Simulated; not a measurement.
All numbers below come from DFT PBE, scalar-relativistic, plane waves, PAW. Settings: cutoff 420 eV, Γ-centred meshes spaced at most about 0.3 Å⁻¹, and about 0.25 Å⁻¹ or finer for metals (2π included), Gaussian smearing. No spin polarisation.

These are static total energies at zero pressure.

Two relaxed structures of Mg2ZnTe3:

A. Space group I4/mmm (No. 139), tetragonal, a = 4.175 Å, c = 17.831 Å. Mg has 6 Te at 2.95–3.01 Å; Zn has 6 Te at 2.93–2.95 Å; Te on a site of symmetry 4mm is surrounded by 1 Zn at 2.93 Å and 5 Mg at 2.95–3.01 Å; around Te on a site of symmetry 4/mmm lie 4 Zn at 2.95 Å and 2 Mg at 2.97 Å.

B. Space group P6_3mc (No. 186), hexagonal, a = 4.516 Å, c = 22.307 Å. Mg on its first site has 4 Te at 2.79–2.83 Å; Mg on its second site has 4 Te at 2.79–2.82 Å; Zn has 4 Te at 2.68–2.74 Å; around Te on its first site lie 1 Zn at 2.68 Å and 3 Mg at 2.79 Å; Te on its second site is surrounded by 3 Zn at 2.74 Å and 1 Mg at 2.83 Å; 1 more site not described.

Question: Which form is favoured at zero pressure, and by what margin per atom?

Answer: B is lower, by 149 meV/atom. A has Mg and Zn ordered on rock salt sites, space group I4/mmm (No. 139), 25.9 Å³/atom and no gap on its mesh; B has Mg and Zn ordered on wurtzite sites, space group P6_3mc (No. 186), 32.8 Å³/atom and a gap of 1.41 eV. Counting Te atoms around Mg and Zn (those within 1.25 times the shortest such distance or 1.15 times the sum of covalent radii), A has Mg 6, Zn 6 and B has Mg 4, Zn 4. The lower one is the more open, so pressure narrows the difference. Both come from invented guesses.

These runs have no spin–orbit coupling, which can matter for Te. Kohn–Sham gaps at this level usually fall short of measured ones. The missing spin–orbit coupling can work the other way here. Cells relaxed within their symmetry can be saddle points.
